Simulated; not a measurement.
The system is MgSe, a sheet with vacuum.

```
Mg Se
1.0
     4.36507    0.00000    0.00000
    -2.18253    3.78026    0.00000
     0.00000    0.00000   31.41250
Mg Se
2 2
Direct
  0.33333 0.66667 0.25241
  0.66667 0.33333 0.32061
  0.66667 0.33333 0.23469
  0.33333 0.66667 0.33833
```

The cell was built by a generator and needn't be a form met in nature.

Base run:

| Item | Value |
| --- | --- |
| Program | unnamed code |
| Functional | PBE |
| Potentials or basis | all-electron LAPW, scalar-relativistic |
| Cutoff | 203 eV (chosen from the basis error) |
| Basis error allowed | 0.002 eV/atom |
| k mesh | 7 × 7 × 1 |
| Occupations | fermi-dirac, width 0.05 eV |
| Spin | no spin polarisation |

Its results: band gap on the k mesh 3.11 eV, indirect (least direct gap 3.31 eV); largest force 0.009 eV/Å.

Q: The run is repeated on the same cell with these changes: functional from PBE to LDA. What comes out?

A: Band gap on the k mesh 2.90 eV, indirect (least direct gap 3.09 eV); largest force 0.309 eV/Å.

Caveats: the density of states is complete only up to the lowest level of the last band computed (some runs).

Of two timed runs behind this (inputs of 4 atoms), the shorter took 14 s of wall time and the longer 54 s, on 4 threads of Intel Xeon at 2.5 GHz (Skylake/Cascade Lake). For example: LDA single point, 14 s. The hosts were shared, so the times are rough. The program was a development build.
